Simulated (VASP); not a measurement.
# Os (an interface model) in VASP: a series of runs

One crystal, Os (an interface model), is run at these levels: PBE; tasks: single point.

Everything below comes from runs of VASP 6.6.1. Logs are shortened: lines on timing, memory, paths and dates and some standing lists are left out, and cuts for length are marked.

## 1. Starting point

The cell holds a interface, 4 atoms: a = 2.752 Å, b = 2.752 Å, c = 8.796 Å, α = 90.00°, β = 90.00°, γ = 120.00°.

The cell was built by a generator and needn't be a form met in nature.

## 2. Single point, PBE

Input file INCAR:

```
ALGO = Fast ; EDIFF = 1E-6
ENCUT = 520 ; GGA = PE
ISIF = 2 ; ISMEAR = 1
LASPH = True ; LCHARG = False
LREAL = False ; LWAVE = False
NBANDS = 24 ; NELM = 100
PREC = Accurate ; SIGMA = 0.1
```

Input file KPOINTS:

```
k-points
0
Gamma
  21 21 9
```

Input file POSCAR:

```
Os
1.0
    2.7515502138      0.0000000000      0.0000000000
   -1.3757751069      2.3829123850      0.0000000000
    0.0000000000      0.0000000000      8.7958860245
Os
4
Direct
    0.0000000000      0.0000000000      0.0000000000
    0.3333333333      0.6666666667      0.2500000000
    0.6666666667      0.3333333333      0.5000000000
    0.3333333333      0.6666666667      0.7500000000
```

Potentials or basis: VASP PAW PBE potentials, release 64 (Os).

Run with:

```
$ cat potpaw_PBE.64/Os/POTCAR > POTCAR
$ mpirun -np 1 vasp_std > vasp.out
```

OUTCAR:

```text
EDIFF = 1E-6
   ENCUT = 520
   GGA = PE
   ISIF = 2
   ISMEAR = 1
   LASPH = True
   LREAL = False
   NELM = 100
   PREC = Accurate

 ion  position               nearest neighbor table
   1  0.000  0.000  0.000-   2 2.71   4 2.71   2 2.71   4 2.71   2 2.71   4 2.71
   2  0.333  0.667  0.250-   1 2.71   3 2.71   3 2.71   1 2.71   1 2.71   3 2.71
   3  0.667  0.333  0.500-   2 2.71   4 2.71   2 2.71   4 2.71   2 2.71   4 2.71
   4  0.333  0.667  0.750-   1 2.71   3 2.71   3 2.71   1 2.71   1 2.71   3 2.71

  LATTYP: Found a hexagonal cell.
 ALAT       =     2.7515502138
 C/A-ratio  =     3.1967019829

  Lattice vectors:

 A1 = (   2.7515502138,   0.0000000000,   0.0000000000)
 A2 = (  -1.3757751069,   2.3829123850,   0.0000000000)
 A3 = (   0.0000000000,   0.0000000000,   8.7958860245)

Analysis of symmetry for initial positions (statically):
=====================================================================
 Subroutine PRICEL returns:
 Original cell was already a primitive cell.

 Routine SETGRP: Setting up the symmetry group for a
 hexagonal supercell.

 Subroutine GETGRP returns: Found 24 space group operations
 (whereof 12 operations were pure point group operations)
 out of a pool of 24 trial point group operations.

The static configuration has the point symmetry D_3h.
 The point group associated with its full space group is D_6h.

Analysis of symmetry for dynamics (positions and initial velocities):
=====================================================================
 Subroutine PRICEL returns:
 Original cell was already a primitive cell.

 Routine SETGRP: Setting up the symmetry group for a
 hexagonal supercell.

 Subroutine GETGRP returns: Found 24 space group operations
 (whereof 12 operations were pure point group operations)
 out of a pool of 24 trial point group operations.

The dynamic configuration has the point symmetry D_3h.
 The point group associated with its full space group is D_6h.

 Subroutine INISYM returns: Found 24 space group operations
 (whereof 12 operations are pure point group operations),
 and found     1 'primitive' translations

----------------------------------------------------------------------------------------

                                     Primitive cell

  volume of cell :      57.6720

  direct lattice vectors                    reciprocal lattice vectors
     2.751550214  0.000000000  0.000000000     0.363431492  0.209827270  0.000000000
    -1.375775107  2.382912385  0.000000000     0.000000000  0.419654540  0.000000000
     0.000000000  0.000000000  8.795886024     0.000000000  0.000000000  0.113689513

  length of vectors
     2.751550214  2.751550214  8.795886024     0.419654540  0.419654540  0.113689513

  position of ions in fractional coordinates (direct lattice)
     0.000000000  0.000000000  0.000000000
     0.333333333  0.666666667  0.250000000
     0.666666667  0.333333333  0.500000000
     0.333333333  0.666666667  0.750000000

  ion indices of the primitive-cell ions
   primitive index   ion index
                 1           1
                 2           2
                 3           3
                 4           4

----------------------------------------------------------------------------------------

 KPOINTS: k-points

Automatic generation of k-mesh.
 Grid dimensions read from file:
 generate k-points for:   21   21    9

 Generating k-lattice:

  Cartesian coordinates                     Fractional coordinates (reciprocal lattice)
     0.017306262  0.009991775  0.000000000     0.047619048  0.000000000  0.000000000
     0.000000000  0.019983550  0.000000000     0.000000000  0.047619048  0.000000000
     0.000000000  0.000000000  0.012632168     0.000000000  0.000000000  0.111111111

  Length of vectors
     0.019983550  0.019983550  0.012632168

  Shift w.r.t. Gamma in fractional coordinates (k-lattice)
     0.000000000  0.000000000  0.000000000

 Subroutine IBZKPT returns following result:
 ===========================================

 Found    240 irreducible k-points:

 Following reciprocal coordinates:
            Coordinates               Weight
  0.000000  0.000000  0.000000      1.000000
  0.047619  0.000000  0.000000      6.000000
  0.095238  0.000000  0.000000      6.000000
  0.142857  0.000000  0.000000      6.000000
  0.190476  0.000000  0.000000      6.000000
  0.238095  0.000000  0.000000      6.000000
[... 16 lines left out ...]
  0.142857  0.095238  0.000000     12.000000
  0.190476  0.095238  0.000000     12.000000
 [... further k-points ...]
   k-points           NKPTS =    240   k-points in BZ     NKDIM =    240   number of bands    NBANDS=     24
   number of dos      NEDOS =    301   number of ions     NIONS =      4
   total plane-waves  NPLWV =  28000
   dimension x,y,z NGX =    20 NGY =   20 NGZ =   70
   dimension x,y,z NGXF=    40 NGYF=   40 NGZF=  140
   ions per type =               4
   NGX,Y,Z   is equivalent  to a cutoff of  12.08, 12.08, 13.23 a.u.
   NGXF,Y,Z  is equivalent  to a cutoff of  24.17, 24.17, 26.46 a.u.
 SYSTEM =  unknown system
   PREC   = accura    normal or accurate (medium, high low for compatibility)
   ISTART =      0    job   : 0-new  1-cont  2-samecut
   ICHARG =      2    charge: 1-file 2-atom 10-const
   ISPIN  =      1    spin polarized calculation?
   LNONCOLLINEAR =      F non collinear calculations
   LSORBIT =      F    spin-orbit coupling
   LASPH  =      T    aspherical Exc in radial PAW
   ENCUT  =  520.0 eV  38.22 Ry    6.18 a.u.   5.12  5.12 16.35*2*pi/ulx,y,z
   NELM   =    100;   NELMIN=  2; NELMDL= -5     # of ELM steps
   EDIFF  = 0.1E-05   stopping-criterion for ELM
   LREAL  =      F    real-space projection
   EDIFFG = 0.1E-04   stopping-criterion for IOM
   NSW    =      0    number of steps for IOM
   IBRION =     -1    ionic relax: 0-MD 1-quasi-New 2-CG
   NFREE  =      0    steps in history (QN), initial steepest desc. (CG)
   ISIF   =      2    stress and relaxation
   ISYM   =      2    0-nonsym 1-usesym 2-fastsym
   POTIM  = 0.5000    time-step for ionic-motion
   TEBEG  =    0.0;   TEEND  =   0.0 temperature during run
   PSTRESS=    0.0 pullay stress
   NELECT =      32.0000    total number of electrons
   NUPDOWN=      -1.0000    fix difference up-down
   EMIN   =  10.00;   EMAX   =-10.00  energy-range for DOS
   EFERMI =   0.00;   METHOD = LEGACY
   ISMEAR =     1;   SIGMA  =   0.10  broadening in eV -4-tet -1-fermi 0-gaus
   EFERMI_NEDOS =   21; number of points for ismear=-14 and -15
   IALGO  =     68    algorithm
   IMIX   =      4    mixing-type and parameters
     AMIX     =   0.40;   BMIX     =  1.00
     AMIX_MAG =   1.60;   BMIX_MAG =  1.00
  volume/ion in A,a.u.               =      14.42        97.30
  Fermi-wavevector in a.u.,A,eV,Ry     =   1.345250  2.542155 24.622444  1.809699
  Thomas-Fermi vector in A             =   2.473178
   LORBIT       =      0    0 simple, 1 ext, 2 COOP (PROOUT), +10 PAW based schemes
   GGA     = PE    functional components
   LHFCALC =     F    Hartree Fock is set to
   AEXX    =    0.0000 exact exchange contribution
   IVDW    =     0    specifies the selected vdW correction
   LEPSILON=     F    determine dielectric tensor
   LRPA    =     F    only Hartree local field effects (RPA)
 non-spin polarized calculation
 RMM-DIIS sequential band-by-band and
 Methfessel and Paxton  Order N= 1 SIGMA  =   0.10
  energy-cutoff  :      520.00
  volume of cell :       57.67
 maximum number of plane-waves:      1569
   NGX = 11   NGY = 11   NGZ = 33

 number of electron      32.0000000 magnetization

 Free energy of the ion-electron system (eV)
  ---------------------------------------------------
  ext. energy  EPLUGINS =         0.00000000
  ---------------------------------------------------
  free energy    TOTEN  =       -44.58694199 eV

  energy without entropy =      -44.58595665  energy(sigma->0) =      -44.58661354

 E-fermi :   8.9733     XC(G=0): -13.8826

 val. band max:        8.9712399633   @ k =   0.2857   0.0000   0.2222
 cond. band min:       8.9754476679   @ k =   0.2857   0.1429   0.1111
 fundamental gap:      0.0042077046
 Fermi energy:         8.9732911429

 k-point     1 :       0.0000    0.0000    0.0000
  band No.  band energies     occupation
      1      -1.6554      2.00000
      2       0.6784      2.00000
      3       0.6791      2.00000
      4       1.5039      2.00000
      5       5.4843      2.00000
      6       5.5178      2.00000
[... 16 lines left out ...]
     23      11.0782      0.00000
     24      11.0782      0.00000

 k-point     2 :       0.0476    0.0000    0.0000
  band No.  band energies     occupation
      1      -1.5652      2.00000
      2       0.7631      2.00000
      3       0.7636      2.00000
      4       1.5875      2.00000
      5       5.3287      2.00000
      6       5.4489      2.00000
[... 16 lines left out ...]
     23      11.0936      0.00000
     24      11.5324      0.00000

 k-point     3 :       0.0952    0.0000    0.0000
  band No.  band energies     occupation
      1      -1.2998      2.00000
      2       1.0058      2.00000
      3       1.0062      2.00000
      4       1.8280      2.00000
      5       4.9994      2.00000
      6       5.2622      2.00000
[... 16 lines left out ...]
     23      11.1392      0.00000
     24      12.4806      0.00000
[... 514 lines left out ...]
 k-point    23 :       0.1429    0.0952    0.0000
  band No.  band energies     occupation
      1      -0.0852      2.00000
      2       1.9515      2.00000
      3       1.9551      2.00000
      4       2.8073      2.00000
      5       4.2340      2.00000
      6       4.7311      2.00000
[... 16 lines left out ...]
     23      11.4375      0.00000
     24      15.2059      0.00000

 k-point    24 :       0.1905    0.0952    0.0000
  band No.  band energies     occupation
      1       0.5404      2.00000
      2       2.2443      2.00000
      3       2.2455      2.00000
      4       3.1269      2.00000
      5       4.1280      2.00000
      6       4.4603      2.00000
[... 16 lines left out ...]
     23      11.6079      0.00000
     24      16.2890      0.00000

 [... further k-points ...]

------------------------ aborting loop because EDIFF is reached ----------------------------------------

  FORCE on cell =-STRESS in cart. coord.  units (eV):
  Direction    XX          YY          ZZ          XY          YZ          ZX
  --------------------------------------------------------------------------------------
  -------------------------------------------------------------------------------------
  Total       -1.4018977     -1.4018977     -0.0644727      0.0000000     -0.0000000      0.0000000
  in kB      -38.9459057    -38.9459057     -1.7911060      0.0000000     -0.0000000      0.0000000
  external PRESSURE =     -26.5609725 kB  Pullay stress =       0.0000000 kB

 VOLUME and BASIS-vectors are now :
 -----------------------------------------------------------------------------
  energy-cutoff  :      520.00
  volume of cell :       57.67
      direct lattice vectors                 reciprocal lattice vectors
     2.751550214  0.000000000  0.000000000     0.363431492  0.209827270  0.000000000
    -1.375775107  2.382912385  0.000000000     0.000000000  0.419654540  0.000000000
     0.000000000  0.000000000  8.795886024     0.000000000  0.000000000  0.113689513

 POSITION                                       TOTAL-FORCE (eV/Angst)
 -----------------------------------------------------------------------------------
      0.00000      0.00000      0.00000        -0.000000      0.000000      0.000000
     -0.00000      1.58861      2.19897        -0.000000      0.000000     -0.000000
      1.37578      0.79430      4.39794         0.000000     -0.000000      0.000000
     -0.00000      1.58861      6.59691         0.000000     -0.000000      0.000000
 -----------------------------------------------------------------------------------
    total drift:                                0.000000     -0.000000     -0.000000

  FREE ENERGIE OF THE ION-ELECTRON SYSTEM (eV)
  ---------------------------------------------------
  free  energy   TOTEN  =       -44.5869419862 eV

  energy  without entropy=      -44.5859566540  energy(sigma->0) =      -44.58661354
```

Run time: 4.7 min. Hardware: 1 thread of Intel Xeon Platinum 8259CL at 2.50GHz (Skylake/Cascade Lake), shared host; peak memory 0.36 GiB.

Results:

```yaml
Free_energy: -44.5869 eV
Pressure: -2.7 GPa
Band_gap_on_the_k_mesh: none (metal or under the smearing width)
```

Spin-orbit coupling is left out, which matters for the levels of Os.

## 3. Single point, PBE

This run uses another cell than the first one, of 14.27 Å³/atom, 0.990 times its volume.

Input file INCAR:

```
PREC = Accurate ; ENCUT = 520
EDIFF = 1E-6 ; ISMEAR = 1
SIGMA = 0.1 ; LREAL = False
LASPH = True ; NELM = 100
ALGO = Fast ; ISIF = 2
LWAVE = False ; LCHARG = True
GGA = PE ; LELF = True
LVHAR = True ; NBANDS = 24
```

Input file KPOINTS:

```
regular mesh
0
Gamma
  21 21 9
```

Input file POSCAR:

```
Os
1.0
    2.7515501861      0.0000000000      0.0000000000
   -1.3757750930      2.3829124090      0.0000000000
    0.0000000000      0.0000000000      8.7082027867
Os
4
Direct
    0.0000000000      0.0000000000      0.0000000000
    0.3333330000      0.6666670000      0.2500000000
    0.6666670000      0.3333330000      0.5000000000
    0.3333330000      0.6666670000      0.7500000000
```

Potentials or basis: VASP PAW PBE potentials, release 64 (Os).

Run with:

```
$ cat potpaw_PBE.64/Os/POTCAR > POTCAR
$ mpirun -np 1 vasp_std > vasp.out
```

Run time: 4.8 min. Hardware: 1 thread of Intel Xeon Platinum 8259CL at 2.50GHz (Skylake/Cascade Lake), shared host; peak memory 0.36 GiB.

The run converged. Its results:

```yaml
Free_energy: -44.5728 eV
Pressure: 1.5 GPa
Band_gap_on_the_k_mesh: none (metal or under the smearing width)
```

Stress tensor (GPa, compression positive):
```
-1.64  0.00  0.00
 0.00 -1.64  0.00
 0.00  0.00  7.88
```

Levels at points of the mesh, in eV from the Fermi level:
```tsv
k point	band 14	band 15	band 16	band 17	band 18	band 19
(0.00, 0.00, 0.00)	-2.40	-2.40	-0.88	-0.88	-0.04	-0.04
```

Spin-orbit coupling is left out, which matters for the levels of Os.
